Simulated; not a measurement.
**Equation of state of zinc, bcc**

Method: DFT, PBEsol, plane waves (420 eV) with PAW, scalar-relativistic. (PAW data from PBE, frozen cores regenerated.)

The cell is scaled uniformly from the relaxed one, with fractional coordinates and shape fixed. Energies are extrapolated to zero smearing, pressures are those at the given smearing. Magnetic state: spin not included.

```csv
V (Å³/atom),E − E₀ (meV/atom),P (GPa)
12.588,72.2,15.09
13.160,29.9,8.86
13.732,7.3,4.00
14.304,0.1,0.23
14.876,4.6,-2.70
15.449,18.4,-5.00
16.021,39.4,-6.78
```

Question: Fit a third-order Birch-Murnaghan equation.

Answer: V₀ = 14.35 Å³/atom, B₀ = 81 GPa, B₀′ = 5.3.

Timing: 7 timed runs behind this (PBEsol equation of state) took 0.62 to 0.89 s of wall time each (median 0.67 s), on 2 threads (processor not recorded). The program was a development build.
